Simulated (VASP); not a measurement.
# BN: transport in the constant relaxation-time approximation

BN, F-43m (no. 216), 2 atoms in the cell. LDA, Boltzmann transport, constant relaxation time; PAW potentials N, B (LDA set).

Dense mesh (KPOINTS_ELPH): 41 × 41 × 41.

## Input

INCAR:
```
ALGO     = Normal         # electronic algorithm
EDIFF    = 1E-8           # SCF threshold, eV
EFERMI   = MIDGAP       
ELPH_FERMI_NEDOS= 5001         
ELPH_ISMEAR= -24          
ELPH_MODE= TRANSPORT    
ELPH_NBANDS= 20           
ELPH_SCATTERING_APPROX= CRTA         
ELPH_SELFEN_CARRIER_DEN= -5e19 -5e18 5e18 5e19
ELPH_SELFEN_TEMPS= 150 300 450 600
ENCUT    = 640            # plane-wave cutoff, eV
GGA      = CA             # functional
ISMEAR   = 0              # smearing method
KPAR     = 4            
LASPH    = True           # aspherical terms in the spheres
LCHARG   = False          # write CHGCAR
LREAL    = False          # projectors in reciprocal space
LWAVE    = False          # write WAVECAR
NELM     = 100            # most SCF steps
PREC     = Accurate       # precision mode
SIGMA    = 0.01           # smearing width, eV
TRANSPORT_NEDOS= 5001         
TRANSPORT_RELAXATION_TIME= 1E-14         
```

KPOINTS:
```
Automatic mesh
0
Gamma
  17 17 17
  0 0 0
```

KPOINTS_ELPH:
```
Automatic mesh
0
Gamma
  41 41 41
  0 0 0
```

POSCAR:
```
BN
1.0
    0.0000000000      1.8130010000      1.8130010000
    1.8130010000      0.0000000000      1.8130010000
    1.8130010000      1.8130010000      0.0000000000
N B
1 1
Direct
    0.2500000000      0.2500000000      0.2500000000
    0.0000000000      0.0000000000      0.0000000000
```

Commands:
```
cat potpaw_LDA.64/N/POTCAR potpaw_LDA.64/B/POTCAR > POTCAR
mpirun -np 4 vasp_std > vasp.out
```

## Result

- Electron mobility at 300 K (cm^2/(V s)): 65
- Hole mobility at 300 K (cm^2/(V s)): 32
- Electrons less holes for that mobility (10^18 cm^-3): 5.00
- Holes less electrons for that mobility (10^18 cm^-3): 5.00
- Seebeck coefficient under electron doping at 300 K (uV/K): -318
- Seebeck coefficient under hole doping at 300 K (uV/K): 440

Transport by carrier density, chemical potential or approximation:

| approximation | T (K) | electrons less holes (cm^-3) | conductivity (S/m) | mobility (cm^2/(V s)) | Seebeck (uV/K) |
|---|---|---|---|---|---|
| CRTA | 300 | -5.00e+19 | 2.45e+04 | 30.5 | 247.7 |
| CRTA | 300 | -5.00e+18 | 2.53e+03 | 31.6 | 439.9 |
| CRTA | 300 | 5.00e+18 | 5.22e+03 | 65.1 | -318.5 |
| CRTA | 300 | 5.00e+19 | 4.59e+04 | 57.3 | -142.3 |

Limits: Conductivity, mobility and heat conductivity scale with the typed relaxation time, here the same at all temperatures, so the change of scattering with temperature is missing; mobilities and Seebeck coefficients hold at a net 5e+18 electrons or 5e+18 holes per cm3, the lowest densities typed.

VASP 6.6.1 took 171 s on 4 cores (Intel Xeon Platinum 8259CL @ 2.50GHz (Skylake/Cascade Lake)), a shared host.
